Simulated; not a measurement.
**Is this P structure a true minimum?**

The cell was found from a structure generator's guess, not taken from experiment.

Level of theory: DFT PBE, scalar-relativistic, plane waves, PAW. Plane waves to 420 eV, a k mesh through Γ of 22×22×22 on the computed 2-atom cell and Gaussian smearing (0.10 eV); no spin polarisation.

The cell below (2 atoms, space group I4/mmm (No. 139)) is relaxed within its symmetry.

```
P
1.0
    -1.74801    1.74801    2.48514
     1.74801   -1.74801    2.48514
     1.74801    1.74801   -2.48514
P
2
Direct
  0.22803 0.22803 0.00000
  0.77197 0.77197 0.00000
```

For the test a repeat of it with 4 atoms (edges 3.50, 3.51, 6.06 Å) was strained at random (σ = 1.5 % a component), the atoms were moved at random (σ = 0.05 Å), and all was relaxed again on a coarse 8×8×8 mesh (in the run’s order of axes) with 0.20 eV smearing, with no symmetry imposed.

Q: What happens?

A: It doesn't return. The energy falls by 39 meV/atom on that mesh, the volume changes by 7.2 %, and the end has space group R-3m (No. 166) at a loose tolerance. Relaxed again on an 18×18×18 mesh with 0.10 eV smearing, the new structure lies 35 meV/atom below the first (mesh in the axes of the run's cell; the cell below is made exact in the group named). Space group R-3m (No. 166), trigonal, a = 3.481 Å, c = 9.208 Å. P is surrounded by 3 P at 2.32 Å and 3 P at 2.78 Å.

```yaml
crystal:
  lattice:
    - [1.74074, 1.00502, 3.06927]
    - [-1.74074, 1.00502, 3.06927]
    - [0.00000, -2.01003, 3.06927]
  atoms:
    - { symbol: P, position: [0.22935, 0.22935, 0.22935] }
    - { symbol: P, position: [0.77065, 0.77065, 0.77065] }
```

Wall-clock times, where recorded: PBE single point (4 atoms), 7.3 s; PBE cell relaxation (3 runs, 2 to 4 atoms), 84 s to 3.5 min each. They ran on one thread of Arm Neoverse V1. Launch command: `dft run input.yaml --threads 1 --pin off --max-ram 2560MiB --backend cpu --events-out ev --progress --plain --runs-dir out`. Each time covers all that its run computed. The hosts were shared, so the times are rough. The program was a development build.
